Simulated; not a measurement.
input.yaml

```yaml
crystal:
  lattice:
    - [1.3560261935, -3.8729045446, -0.0407396535]
    - [1.3560261935, 3.8729045446, -0.0407396535]
    - [-0.2132505211, 0.0, 3.3071745849]
  atoms:
    - { symbol: Ga, position: [0.866062342, 0.133937658, 0.25] }
    - { symbol: Ga, position: [0.133937658, 0.866062342, 0.75] }
hamiltonian:
  xc: lda
  pseudopotentials:
    kind: paw_fr
    paw:
      Ga: "pseudopotentials/Ga.paw"
basis:
  ecutwfc: 420
  fft_grid_basis: typed
kpoints:
  mp_grid: { grid: [12, 12, 10], shift: [0, 0, 0] }
magnetization:
  noncollinear: true
  spin_orbit: true
scf:
  occupations: { method: fermi_dirac, width: 0.1 }
```

Terminal output

```
Warning: the record states the generating functional pbe (its physics header spells it `PBE`), which answers neither for hamiltonian.xc's functional nor for the lda family's — results may be inconsistent (PPs are generated against a specific XC)
Engine: dft, x86_64-unknown-linux-gnu
Pseudopotentials: kind: paw_fr
Pseudopotential: Ga, paw_fr, valence charge 13, recommended cutoff 420 eV (normal) 
Functional definition: SPW92
  exchange = slater_x
  correlation = pw_c
non-collinear run that drives no moment, with spin-orbit: no starting moment large enough to seed its density (crystal.atoms[].spin), no starting occupations that ask for one, no magnetisation constraint and no magnetic field, so the semilocal B_xc is pinned to zero
Crystal: 2 atoms, lattice volume = 34.670 Å³
Basis set: ecut = 420 eV, 679 PW (Γ)
Bands: 34, of which v1, the nominal top of the filled ones, is band 26 counted from 1 (25 counted from 0)
Symmetry: 4 space group operations + 4 with time reversal
Magnetic group: BNS 15.86 (UNI 93), of the structure as read, at distance tolerance 3.3e-5 Å
k-points: 398 of 1440
Projection manifold: j_resolved (fully-relativistic pseudo-atomic orbitals)
Non-local potential: Ga, projectors of the file, l = 0: 2, l = 1: 4, l = 2: 6, l = 3: 2
PAW form: soft (Blöchl's): semilocal exchange-correlation on the pseudo side does not see the compensation charge
PAW frozen core: Ga, regenerated for the run's functional, and the local potential with it (the file was generated under x = pbe(κ = 0.804, μ = 0.2195149727645171), c = pbe(β = 0.06672455060314922))
PAW one-centre angular grid: Ga, 590 points (default); XC on 64 Gauss nodes
Initial density: superposition of atomic densities (chi_scale 0.1, normalization cell)
Initial wavefunctions: pseudopotential atomic-orbital guess
Functional: x = slater, c = lda
SCF iter   1: F=—  HF=-7414.147989 eV  |F-HF|=—  |Δ(HF+E_count)|=         —  Δρ=2.46e-2  dr2=1.82e-1  dr2_m=0.00e0 (ungated)  ethr=3.10e-3  |M|=0.00e0 ∫|m|=0.00e0 μB  |m|>n=0.0e0 m-floor=0.0e0 τ_xc=0.0e0  β_m=0.30  ⟨swp⟩=6.1  Hψ=31299  notcnv=0  defer=90
spin=Noncollinear: Kerker preconditioning applied to the charge; magnetization (m_x, m_y, m_z) channels mix plain (no charge-response kernel on spin).
SCF iter   2: F=—  HF=-7414.102015 eV  |F-HF|=—  |Δ(HF+E_count)|=   4.60e-2  Δρ=1.80e-2  dr2=9.22e-2  dr2_m=0.00e0 (ungated)  ethr=7.01e-4  |M|=0.00e0 ∫|m|=0.00e0 μB  |m|>n=0.0e0 m-floor=0.0e0 τ_xc=0.0e0  β_m=0.52  ⟨swp⟩=3.0  Hψ=13320  notcnv=0  defer=672
SCF iter   3: F=—  HF=-7414.076025 eV  |F-HF|=—  |Δ(HF+E_count)|=   2.60e-2  Δρ=7.18e-3  dr2=1.33e-2  dr2_m=0.00e0 (ungated)  ethr=3.54e-4  |M|=0.00e0 ∫|m|=0.00e0 μB  |m|>n=0.0e0 m-floor=0.0e0 τ_xc=0.0e0  β_m=0.61  ⟨swp⟩=3.0  Hψ=12609  notcnv=0  defer=672
SCF iter   4: F=—  HF=-7414.074087 eV  |F-HF|=—  |Δ(HF+E_count)|=   1.94e-3  Δρ=1.46e-3  dr2=3.22e-4  dr2_m=0.00e0 (ungated)  ethr=5.12e-5  |M|=0.00e0 ∫|m|=0.00e0 μB  |m|>n=0.0e0 m-floor=0.0e0 τ_xc=0.0e0  β_m=0.80  ⟨swp⟩=2.2  Hψ=12498  notcnv=0  defer=682
SCF iter   5: F=—  HF=-7414.074194 eV  |F-HF|=—  |Δ(HF+E_count)|=   1.07e-4  Δρ=2.34e-4  dr2=1.28e-5  dr2_m=0.00e0 (ungated)  ethr=1.24e-6  |M|=0.00e0 ∫|m|=0.00e0 μB  |m|>n=0.0e0 m-floor=0.0e0 τ_xc=0.0e0  β_m=0.90  ⟨swp⟩=2.1  Hψ=11604  notcnv=0  defer=682
SCF iter   6: F=—  HF=-7414.074189 eV  |F-HF|=—  |Δ(HF+E_count)|=   4.95e-6  Δρ=6.61e-5  dr2=1.20e-6  dr2_m=0.00e0 (ungated)  ethr=4.93e-8  |M|=0.00e0 ∫|m|=0.00e0 μB  |m|>n=0.0e0 m-floor=0.0e0 τ_xc=0.0e0  β_m=0.95  ⟨swp⟩=2.0  Hψ=11508  notcnv=0  defer=682
SCF iter   7: F=—  HF=-7414.074189 eV  |F-HF|=—  |Δ(HF+E_count)|=   3.11e-7  Δρ=1.64e-5  dr2=1.64e-7  dr2_m=0.00e0 (ungated)  ethr=4.61e-9  |M|=0.00e0 ∫|m|=0.00e0 μB  |m|>n=0.0e0 m-floor=0.0e0 τ_xc=0.0e0  β_m=0.98  ⟨swp⟩=2.4  Hψ=11694  notcnv=0  defer=682
SCF iter   8: F=-7414.074189 eV  HF=-7414.074189 eV  |F-HF|=3.70e-9  |Δ(HF+E_count)|=   4.93e-8  Δρ=3.74e-6  dr2=7.73e-9  dr2_m=0.00e0 (ungated)  ethr=3.85e-10  |M|=0.00e0 ∫|m|=0.00e0 μB  |m|>n=0.0e0 m-floor=0.0e0 τ_xc=0.0e0  ⟨swp⟩=2.7  Hψ=14598  notcnv=0
SCF 1 converged in 8 iterations: F = -7414.074189 eV  dr2 = 7.73e-9
SCF converged after 8 iterations
Magnetization: |M| = 0.0000 μB,  M = (+0.0000, +0.0000, +0.0000) μB
Absolute magnetization: 0.0000 μB (∫|m|)
  site 0: m = (+0.0000, +0.0000, +0.0000) μB, |m| = 0.0000 μB  (R = 1.10 Å)
  site 1: m = (+0.0000, +0.0000, +0.0000) μB, |m| = 0.0000 μB  (R = 1.10 Å)
Free energy (F): -7414.074189 eV
Harris-Foulkes:  -7414.074189 eV  (|F-HF|=3.70e-9)
Internal energy: -7414.054135 eV  (E = F + TS)
E sigma→0 (E₀):  -7414.064162 eV
Entropy (-TS):   -0.020054 eV (-10.027 meV/atom)
Fermi energy:    10.463227 eV
--- Per-component energies (eV) ---
  E_band       = -56.652616
  E_kinetic    = 232.716125
  E_local      = -3501.804156  (includes V_loc(G=0)·N_el)
  E_nonlocal   = 848.613121
  E_hartree    = 1650.152930
  E_xc         = -139.510344
  E_vxc        = -119.310266  (∫ρ·V_xc dr)
  E_paw        = -3819.744162  (= ΣΔE_a)
  E_vpaw       = -817.170615  (= ΣTr[D̂ρ^β])
  E_aug_tail   = -0.000245  (compensation charges beyond the density's cutoff)
  E_ewald      = -2687.945182
  E_core_change = 3.467778  (= ΣΔE_core)
  E_smearing   = -0.020054  (= −TS)
  E_closure    = -0.000000  (closes the sum)
  Σ components = -7414.074189   (vs F -7414.074189, Δ=0.00e0)
```

Timing: the run behind this (2 atoms in its input) took 17 s of wall time on 2 threads (processor not recorded). The program was a development build.
